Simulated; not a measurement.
**rocksalt-structured SrTe**

The computed numbers are results of PBEsol, scalar-relativistic (no spin polarisation) in a plane-wave PAW code at 420 eV, 8×8×8 k-mesh, Gaussian smearing of 0.05 eV; PAW files: the program's generated set soft_2.

```yaml
crystal:
  lattice:
    - [0.00000, 3.30387, 3.30387]
    - [3.30387, 0.00000, 3.30387]
    - [3.30387, 3.30387, 0.00000]
  atoms:
    - { symbol: Sr, position: [0.50000, 0.50000, 0.50000] }
    - { symbol: Te, position: [0.00000, 0.00000, 0.00000] }
```

The compound is reported in the structure type of the start.

The cell is relaxed to zero pressure at this level.

The cell has space group Fm-3m (read at 0.01 Å). In it the stress is -0.02, -0.02, -0.02, 0.00, 0.00, 0.00 GPa and the largest force component 0.000 eV/Å. Each change below starts from this cell, without further relaxation. Stress is in GPa, positive in compression, in the order xx, yy, zz, yz, xz, xy; energies are counted from the cell above.

Task: What happens when atom 2 (Te) is moved by 0.12 Å along y?

Result: The energy changes by 20.0 meV per cell, and the force on it along the shift is -0.340 eV/Å (−F/u = 2.83 eV/Å²). Stress: -0.07, 0.56, -0.07, 0.00, 0.00, 0.00. The gap on the mesh goes from 1.57 eV to 1.59 eV.
```
atom  Fx (eV/Å)      Fy     Fz
 Sr1      0.000   0.340  0.000
 Te2      0.000  -0.340  0.000
```
In a harmonic crystal the energy would rise by −½F·u = ½ × 2.83 × 0.12² eV = 20.4 meV, which matches.

Task: What stress follows from an engineering strain of 2 % in xz, atoms carried along?

Result: -0.01, -0.02, -0.01, 0.00, -0.30, 0.00 GPa; the energy changes by 1.3 meV per cell. The gap on the mesh goes from 1.57 eV to 1.52 eV.
The change of the stress over the strain gives a clamped-atom stiffness of about 14.9 GPa for this component.
In a harmonic crystal the energy would rise by V(½Cε² − σ₀ε), with σ₀ the stress of the unstrained cell, = 1.3 meV, which matches.

Kohn–Sham gaps of semilocal functionals lie under measured ones, often by a third or more. Spin–orbit coupling, which matters for such heavy elements, is left out.

Time and hardware: 3 timed runs behind this (PBEsol single point; inputs of 2 atoms) needed 3.3 to 5 s of wall time each, on 4 threads (processor not recorded). The program was a development build.
